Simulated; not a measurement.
Theory: DFT PBE, scalar-relativistic, plane waves, PAW. All cells share a 420 eV cutoff and Γ-centred k meshes spaced about 0.3 Å⁻¹ or finer (0.25 for metals, 2π included). No spin polarisation.

Relaxed forms of Be3CdTe4:

Cell 1.

```
CELL_PARAMETERS angstrom
6.87134 0.00000 0.00000
0.00000 4.12141 0.00000
-0.00587 0.00000 7.27538
ATOMIC_POSITIONS crystal
Be 0.49858 0.50000 0.16850
Be 0.00306 0.50000 0.84199
Be 0.00024 0.00000 0.32459
Cd 0.51267 0.00000 0.66069
Te 0.91685 0.00000 0.66347
Te 0.86580 0.50000 0.16689
Te 0.35610 0.50000 0.86757
Te 0.36310 0.00000 0.30629
```

Cell 2.

```
CELL_PARAMETERS angstrom
2.07242 1.19651 13.84151
-2.07242 1.19651 13.84151
0.00000 -2.39302 13.84151
ATOMIC_POSITIONS crystal
Be 0.24377 0.24377 0.24377
Be 0.49929 0.49929 0.49929
Be 0.75510 0.75510 0.75510
Cd 0.99671 0.99671 0.99671
Te 0.92897 0.92897 0.92897
Te 0.18478 0.18478 0.18478
Te 0.69654 0.69654 0.69654
Te 0.44035 0.44035 0.44035
```

Cell 3.

```
CELL_PARAMETERS angstrom
8.32155 0.00000 0.00000
0.00000 7.17948 0.00000
0.00000 0.00000 6.84584
ATOMIC_POSITIONS crystal
Be 0.75108 0.66261 0.49928
Be 0.24892 0.66261 0.49928
Be 0.50000 0.82032 0.99965
Be 0.00000 0.17968 0.49965
Be 0.25108 0.33739 0.99928
Be 0.74892 0.33739 0.99928
Cd 0.00000 0.83715 0.00515
Cd 0.50000 0.16285 0.50515
Te 0.00000 0.84340 0.41587
Te 0.50000 0.79440 0.36048
Te 0.72719 0.65148 0.86014
Te 0.27281 0.65148 0.86014
Te 0.22719 0.34852 0.36014
Te 0.77281 0.34852 0.36014
Te 0.50000 0.15660 0.91587
Te 0.00000 0.20560 0.86048
```

Cell 4.

```
CELL_PARAMETERS angstrom
-2.95946 2.95946 5.85369
2.95946 -2.95946 5.85369
2.95946 2.95946 -5.85369
ATOMIC_POSITIONS crystal
Be 0.50000 0.50000 0.00000
Be 0.75000 0.25000 0.50000
Be 0.25000 0.75000 0.50000
Cd 0.00000 0.00000 0.00000
Te 0.41003 0.41003 0.54997
Te 0.58997 0.13994 0.00000
Te 0.86006 0.86006 0.45003
Te 0.13994 0.58997 0.00000
```

Question: How do gap and energy differ between these forms?

Answer: Gaps on the mesh: 2.06 eV for cell 4, 1.80 eV for cell 3, 1.57 eV for cell 1, 1.31 eV for cell 2. Lowest in energy is cell 3; cell 4 lies 8 meV/atom higher, cell 1 lies 31 meV/atom higher and cell 2 lies 38 meV/atom higher. The widest gap doesn't belong to the lowest form. Counting Te atoms around Be and Cd (those within 1.25 times the shortest such distance or 1.15 times the sum of covalent radii): cell 1 (Pm, 25.8 Å³/atom) has Be 4, Cd 4; cell 2 (R3m, 25.7 Å³/atom) has Be 4, Cd 4; cell 3 (Pmn2_1, 25.6 Å³/atom) has Be 4, Cd 4; cell 4 (I-42m, 25.6 Å³/atom) has Be 4, Cd 4.

Gaps are read on each cell's k mesh and can be smaller between its points; Kohn–Sham gaps at this level usually fall short of measured ones. The missing spin–orbit coupling can work the other way here. These runs have no spin–orbit coupling, which can matter for Te. With atoms moved at random, cell 3 and cell 4 came back. Cell 1 and cell 2 had no clear such test and can be saddle points. Some types were kept out of the candidates beforehand, so the set may lack a known form.

Cost: 4 of the runs behind this (PBE cell relaxation; inputs of 8 to 16 atoms) took 4.1 to 14 min of wall time each, on one thread of Intel Xeon at 2.7 GHz. Launch command: `dft run input.yaml --threads 1 --pin off --max-ram 2560MiB --backend cpu --events-out ev --progress --plain --runs-dir out`. The hosts were shared, and the program was a development build.
